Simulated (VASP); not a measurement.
# Ni (P6_3/mmc) in VASP: a series of runs, part 2 of 2

VASP 6.6.1. The steps go on from the part before.

## Step 4: Single point, RPBE

File INCAR:

```
  PREC = Accurate
  ENCUT = 520
  EDIFF = 1E-6
  ISMEAR = -1
  SIGMA = 0.1
  LREAL = F
  LASPH = T
  NELM = 80
  ALGO = Fast
  ISIF = 2
  LWAVE = F
  LCHARG = F
  GGA = RP
  NBANDS = 17
```

File KPOINTS:

```
Automatic mesh
0
Gamma
  8 8 5
```

File POSCAR:

```
Ni
1.0
    1.2790130000      2.2153140000      0.0000000000
   -1.2790130000      2.2153140000      0.0000000000
    0.0000000000      0.0000000000      4.0054760000
Ni
2
Direct
    0.3333300000      0.3333400000      0.2500000000
    0.6666600000      0.6666700000      0.7500000000
```

Potentials or basis: VASP PAW PBE potentials, release 64 (Ni).

The run is started by

```sh
cat potpaw_PBE.64/Ni/POTCAR > POTCAR
mpirun -np 1 vasp_std > vasp.out
```

OUTCAR:

```text
PREC = Accurate
   ENCUT = 520
   EDIFF = 1E-6
   ISMEAR = -1
   LREAL = F
   LASPH = T
   NELM = 80
   ISIF = 2
   GGA = RP

 ion  position               nearest neighbor table
   1  0.333  0.333  0.250-   2 2.49   2 2.49   2 2.49   2 2.49   2 2.49   2 2.49
   2  0.667  0.667  0.750-   1 2.49   1 2.49   1 2.49   1 2.49   1 2.49   1 2.49

  LATTYP: Found a hexagonal cell.
 ALAT       =     2.5580247014
 C/A-ratio  =     1.5658472719

  Lattice vectors:

 A1 = (   1.2790130000,  -2.2153140000,   0.0000000000)
 A2 = (   1.2790130000,   2.2153140000,   0.0000000000)
 A3 = (   0.0000000000,   0.0000000000,   4.0054760000)

Analysis of symmetry for initial positions (statically):
=====================================================================
 Subroutine PRICEL returns:
 Original cell was already a primitive cell.

 Routine SETGRP: Setting up the symmetry group for a
 hexagonal supercell.

 Subroutine GETGRP returns: Found  8 space group operations
 (whereof  2 operations were pure point group operations)
 out of a pool of 24 trial point group operations.

The static configuration has the point symmetry C_2 .
[... 162 lines left out ...]
  energy without entropy =       -9.61416956  energy(sigma->0) =       -9.71711788

 E-fermi :   8.7917     XC(G=0): -12.8790

 val. band max:        8.7788645690   @ k =  -0.1250   0.3750   0.2000
 cond. band min:       8.7944259754   @ k =   0.5000   0.2500   0.2000
 fundamental gap:      0.0155614065
 Fermi energy:         8.7917129053

 k-point     1 :       0.0000    0.0000    0.0000
  band No.  band energies     occupation
      1       0.2098      2.00000
      2       4.6428      2.00000
      3       7.0951      2.00000
      4       7.0951      2.00000
      5       7.1939      2.00000
      6       7.3991      2.00000
[... 457 lines left out ...]
      4       6.7885      2.00000
      5       7.1041      2.00000
      6       7.1354      2.00000
[... 9 lines left out ...]
     16      29.8978      0.00000
     17      31.7203      0.00000

 [... further k-points ...]

------------------------ aborting loop because EDIFF is reached ----------------------------------------

  FORCE on cell =-STRESS in cart. coord.  units (eV):
  Direction    XX          YY          ZZ          XY          YZ          ZX
  --------------------------------------------------------------------------------------
  -------------------------------------------------------------------------------------
  Total       -0.5356456     -0.5355145      0.5344823      0.0000000      0.0000000      0.0000000
  in kB      -37.8088739    -37.7996174     37.7267631      0.0000000      0.0000000      0.0000000
  external PRESSURE =     -12.6272427 kB  Pullay stress =       0.0000000 kB

 VOLUME and BASIS-vectors are now :
 -----------------------------------------------------------------------------
  energy-cutoff  :      520.00
  volume of cell :       22.70
      direct lattice vectors                 reciprocal lattice vectors
     1.279013000  2.215314000  0.000000000     0.390926441  0.225701639  0.000000000
    -1.279013000  2.215314000  0.000000000    -0.390926441  0.225701639  0.000000000
     0.000000000  0.000000000  4.005476000     0.000000000  0.000000000  0.249658218

 POSITION                                       TOTAL-FORCE (eV/Angst)
 -----------------------------------------------------------------------------------
     -0.00001      1.47688      1.00137         0.000000     -0.000023      0.000000
     -0.00001      2.95374      3.00411         0.000000      0.000023      0.000000
 -----------------------------------------------------------------------------------
    total drift:                               -0.000000      0.000000     -0.000000

  FREE ENERGIE OF THE ION-ELECTRON SYSTEM (eV)
  ---------------------------------------------------
  free  energy   TOTEN  =        -9.8200662010 eV

  energy  without entropy=       -9.6141695558  energy(sigma->0) =       -9.71711788
```

stdout:

```text
POSCAR found type information on POSCAR Ni
 POSCAR found :  1 types and       2 ions
 scaLAPACK will be used
 -----------------------------------------------------------------------------
|                                                                             |
|                                                                             |
|     You enforced a specific xc type in the INCAR file but a different       |
|     I HOPE YOU KNOW WHAT YOU ARE DOING!                                     |
|                                                                             |
 -----------------------------------------------------------------------------

 LDA part: xc-table for (Slater+PW92), standard interpolation
 POSCAR, INCAR and KPOINTS ok, starting setup
 FFT: planning ... GRIDC
 FFT: planning ... GRID_SOFT
 FFT: planning ... GRID
 WAVECAR not read
 entering main loop
```

It took 22 s on 1 thread of AMD EPYC 7R13 (Zen 3), shared host; peak memory 0.11 GiB.

Results:

- Free energy: -9.8201 eV
- Pressure: -1.3 GPa
- Band gap on the k mesh: none (metal or under the smearing width)

Stress tensor (GPa, compression positive):
```
-3.78  0.00  0.00
 0.00 -3.78  0.00
 0.00  0.00  3.77
```

Levels at points of the mesh, in eV from the Fermi level:
| k point | band 6 | band 7 | band 8 | band 9 | band 10 | band 11 | band 12 | band 13 | band 14 | band 15 |
| --- | --- | --- | --- | --- | --- | --- | --- | --- | --- | --- |
| (0.00, 0.00, 0.00) | -1.39 | -1.39 | -1.23 | -1.23 | -0.18 | -0.18 | 0.32 | 6.36 | 21.66 | 22.98 |
| (0.50, 0.00, 0.00) | -1.62 | -1.31 | -0.13 | 0.02 | 0.06 | 1.41 | 3.09 | 9.52 | 10.13 | 12.52 |
| (0.50, 0.50, 0.00) | -1.62 | -1.31 | -0.13 | 0.02 | 0.06 | 1.41 | 3.09 | 9.52 | 10.13 | 12.52 |

Caveat: the PAW data sets were made with another functional, which shifts forces and pressure a little; the run has no spin polarisation. Spin polarisation is off, so any magnetic state and its effect on volume and gap are missing.

## Step 5: Single point, PBE

File INCAR:

```
PREC     = Accurate       # precision mode
ENCUT    = 520            # plane-wave cutoff, eV
EDIFF    = 1E-6           # SCF threshold, eV
ISMEAR   = -1             # smearing method
SIGMA    = 0.1            # smearing width, eV
LREAL    = F              # projectors in reciprocal space
LASPH    = T              # aspherical terms in the spheres
NELM     = 100            # most SCF steps
ALGO     = Normal         # electronic algorithm
ISIF     = 2              # what is computed and relaxed
LWAVE    = F              # write WAVECAR
LCHARG   = T              # write CHGCAR
GGA      = PE             # functional
LELF     = T              # ELF
LVHAR    = T            
NBANDS   = 17             # bands
```

KPOINTS is that of step 4.

POSCAR is that of step 4.

The run is started by

```sh
cat potpaw_PBE.64/Ni/POTCAR > POTCAR
mpirun -np 1 vasp_std > vasp.out
```

Wall time 19 s (1 thread of AMD EPYC 7R13 (Zen 3), shared host); peak memory 0.11 GiB.

Results (log left out):

- Free energy: -10.8422 eV
- Pressure: -6.7 GPa
- Band gap on the k mesh: none (metal or under the smearing width)

Stress tensor (GPa, compression positive):
```
-9.08  0.00  0.00
 0.00 -9.08  0.00
 0.00  0.00 -1.86
```

Levels at points of the mesh, in eV from the Fermi level:
```
           k point  band 7  band 8  band 9  band 10  band 11  band 12  band 13  band 14
(0.00, 0.00, 0.00)   -1.40   -1.23   -1.23    -0.18    -0.18     0.33     6.34    21.72
(0.50, 0.00, 0.00)   -1.32   -0.13    0.02     0.06     1.41     3.08     9.51    10.10
(0.50, 0.50, 0.00)   -1.32   -0.13    0.02     0.06     1.41     3.08     9.51    10.10
```

Caveat: the run has no spin polarisation. Spin polarisation is off, so any magnetic state and its effect on volume and gap are missing.
